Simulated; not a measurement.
**Structure optimisation: gold, diamond**

All numbers below come from an electronic-structure code, DFT, r2SCAN, plane waves (500 eV) with PAW, scalar-relativistic. The PAW files were generated under PBE, with cores re-solved for the functional.

k-point mesh 10×10×10, Fermi-Dirac smearing 0.1 eV, no spin polarisation. Cell and atoms relax.

Starting structure:

```xyz
2
Lattice="0.0000 2.8394 2.8394 2.8394 0.0000 2.8394 2.8394 2.8394 0.0000" Properties=species:S:1:pos:R:3 pbc="T T T"
Au    0.7099    0.7099    0.7099
Au    4.9690    4.9690    4.9690
```

What cell does the relaxation end in?

Fd-3m with a = 6.073 Å; 27.99 Å³ per atom against 22.89 at the start (22.3 %).

How much energy does the relaxation gain?

297.5 meV per atom.

Path of the relaxation (the plane waves are chosen anew near the end, which can shift the energy a little):

| step | E − E(final) (meV/atom) | V (Å³/atom) | P (GPa) | max force (eV/Å) |
| --- | --- | --- | --- | --- |
| 0 | 297.55 | 22.892 | 23.19 | 0.000 |
| 1 | 23.14 | 26.406 | 4.51 | 0.000 |
| 2 | 5.05 | 27.420 | 1.44 | 0.000 |
| 3 | 2.73 | 27.922 | 0.17 | 0.000 |
| 4 | 2.71 | 27.995 | 0.00 | 0.000 |
| 5 | 0.00 | 27.995 | 0.05 | 0.000 |

Time and hardware: the r2SCAN relaxation behind this (2 atoms in its input) took 44 s of wall time on one thread of Intel Xeon Platinum 8259CL (Skylake/Cascade Lake). Launch command: `dft run input.yaml --threads 1 --pin off --max-ram 3584MiB --backend cpu --events-out ev --progress --plain --runs-dir out`. The host was shared with other jobs. The program was a development build.
